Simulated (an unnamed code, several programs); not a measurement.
An ordered 6-atom cell of BaCa₂Te₃ on the rocksalt lattice (I4/mmm), relaxed with r2SCAN in the unnamed code (plane waves, PAW): it is tetragonal, I4/mmm (No. 139); conventional cell a = 4.721 Å, c = 19.758 Å, 36.70 Å³ an atom. Ca is surrounded by 6 Te at 3.14–3.34 Å; Te is surrounded by 5 Ca at 3.14–3.34 Å and 1 Ba at 3.42 Å; Te is surrounded by 2 Ca at 3.32 Å and 4 Ba at 3.34 Å; Ba is surrounded by 6 Te at 3.34–3.42 Å. The cell was then scaled with its shape and fractional coordinates held, which makes it stiffer than a relaxed compression. No spin polarisation. The prototype was imposed, so other structures may be more stable.

| V (Å³/atom) | E (meV/atom) |
| --- | --- |
| 34.499 | 16.98 |
| 35.600 | 4.13 |
| 36.701 | 0.00 |
| 38.903 | 13.03 |

Question: Pass a cubic E = c₀ + c₁u + c₂u² + c₃u³, with u = V − 36.426 Å³, through these points.

Answer: c₀ = 0.28, c₁ = -1.896, c₂ = 3.220, c₃ = -0.1520 (meV and Å³).

Question: Where is the minimum, and what bulk modulus follows?

Answer: dE/du = 0 at u = +0.301, so V₀ = 36.73 Å³. B = V₀ d²E/dV² = 36.73 × (2c₂ + 6c₃u) = 36.73 × 6.166 = 226 meV/Å³, and 1 meV/Å³ is 0.16022 GPa: 36 GPa. A third-order Birch-Murnaghan fit to all five points gives 36.73 Å³ and 36 GPa.

Question: Predict the energy and the pressure at the withheld volume, 37.802 Å³.

Answer: With u = +1.376: E ≈ 3.37 meV and P = −dE/dV ≈ -0.98 GPa. The run gives 3.32 meV and, from its stress, -0.97 GPa.

Cost: 5 of the runs behind this (r2SCAN single point; inputs of 6 atoms) took 9.7 to 11 s of wall time each (median 10 s), on 2 threads of Intel Xeon 6975P-C (Granite Rapids). Launch command: `dft run input.yaml --threads 2 --pin off --max-ram 3686MiB --backend cpu --events-out ev --progress --plain --runs-dir out`. The hosts were shared, so the times are rough. The unnamed code was a development build.
